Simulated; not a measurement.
A crystal relaxed with r2SCAN has space group Pm-3m (No. 221) and a = 5.147 Å.

```csv
atom,site,x,y,z
Xx,1a,0.0000,0.0000,0.0000
O,1b,0.5000,0.5000,0.5000
Sr,3c,0.5000,0.5000,0.0000
```

r2SCAN gives a direct gap of 0.05 eV at Γ. (With 0.02 eV of smearing so small a gap leaves both edges partly filled, and it could close between the points sampled.) HSE06 gives a direct gap of 0.20 eV at Γ. Meshes: r2SCAN 6×6×6, HSE06 4×4×4.

**Question.** Which element is Xx?
A. Zr
B. Sn
C. C
D. Hf

**Answer.** B. Xx is Sn: Sr3SnO in the antiperovskite structure. Around Sn lie 12 Sr at 3.64 Å; around O lie 6 Sr at 2.57 Å; around Sr lie 2 O at 2.57 Å and 4 Sn at 3.64 Å.

No spin polarisation. The prototype was imposed, so other structures may be more stable.

No spin-orbit coupling is included; it can move band edges with weight on the heavy atoms by tenths of an eV.

The meshes of the hybrids are coarse, so their gaps aren't converged to the digits shown.

Cost: 6 timed runs behind this (inputs of 5 atoms) took 1.4 to 45 s of wall time each (median 4.9 s), on 4 threads of AMD EPYC 7R43 (Zen 3). The hosts were shared, and the program was a development build.
